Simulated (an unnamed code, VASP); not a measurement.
## SnS: VASP beside the unnamed code

INCAR

```
SYSTEM = SnS
ALGO = Normal
EDIFF = 1E-7
EDIFFG = -0.01
ENCUT = 600
GGA = RP
IBRION = 2
ISIF = 3
ISMEAR = -1
LASPH = .TRUE.
LCHARG = .FALSE.
LREAL = .FALSE.
LWAVE = .FALSE.
NELM = 60
NSW = 40
PREC = Accurate
SIGMA = 0.05
```

Contents of KPOINTS:

```
k-points
0
G
  7 7 7
  0 0 0
```

File POSCAR:

```
SnS
1.0
    3.6631762100      0.0000000000      0.0000000000
    0.0000000000      3.6631762100      0.0000000000
    0.0000000000      0.0000000000      3.6631762100
Sn S
1 1
Direct
    0.0000000000      0.0000000000      0.0000000000
    0.5000000000      0.5000000000      0.5000000000
```

Contents of input.yaml:

```yaml
crystal:
  lattice:
    - [3.66317621, 0.0, 0.0]
    - [0.0, 3.66317621, 0.0]
    - [0.0, 0.0, 3.66317621]
  atoms:
    - { symbol: Sn, position: [0.0, 0.0, 0.0] }
    - { symbol: S, position: [0.5, 0.5, 0.5] }
hamiltonian:
  xc: rpbe
  pseudopotentials: { kind: paw }
kpoints:
  mp_grid: { grid: [7, 7, 7] }
scf:
  occupations: { method: fermi_dirac, width: 0.05 }
output:
  forces: true
  stress: true
  eigenvalues: true
relax:
  f_tol: 0.01
  max_steps: 40
  cell: { stress_tol: 0.05 }
```

The cell was built by a generator and needn't be a form met in nature.

Alike in both runs: task relaxation of cell and atoms; functional RPBE; k mesh 7 × 7 × 7; occupations fermi-dirac, width 0.05 eV; no spin polarisation.

```csv
,VASP,unnamed code
version,VASP 6.6.1,unnamed code
potentials or method,"VASP PAW PBE potentials, release 64 (Sn_d, S)",unnamed-code PAW
plane-wave cutoff (eV),600,420
valence electrons in the cell,20,20
```

```csv
,VASP,unnamed code,unnamed code less VASP
"gap on the k mesh at the Fermi level, each at its own relaxed structure (eV)",none,none,-
relaxed volume (Å³/atom),23.12,23.16,+0.037
relaxed cell length with the largest relative difference (Å),3.589,3.591,+0.0019
energy change over the relaxation (meV/atom),-14,-14,+0.4
```

A gap of «none» marks a metal or a gap that the smearing closes.

Caveats: the PAW data sets were made with another functional, which shifts forces and pressure a little (VASP); the plane-wave basis is chosen anew once the cell has moved, so the energies of steps on either side of that aren't comparable (unnamed code); the PAW data sets come from PBE, with cores solved anew for the run's functional, which leaves a small shift of forces and pressure (unnamed code).

Run times:

|  | VASP | unnamed code |
| --- | --- | --- |
| wall time | not given | 2.1 s |
| run on | 1 core | 2 threads |
| processor | Intel Xeon 6975P-C (Granite Rapids) | Arm Neoverse V2 |
| launch command | `mpirun -np 1 vasp_std > vasp.out` | `dft run input.yaml --threads 2 --pin off --max-ram 5632MiB --backend cpu --events-out ev --progress --plain --runs-dir out` |

Each run was timed once on a host shared with other jobs, which can slow it. The unnamed code's time covers its whole relaxation, of 4 steps. The unnamed code was a development build.
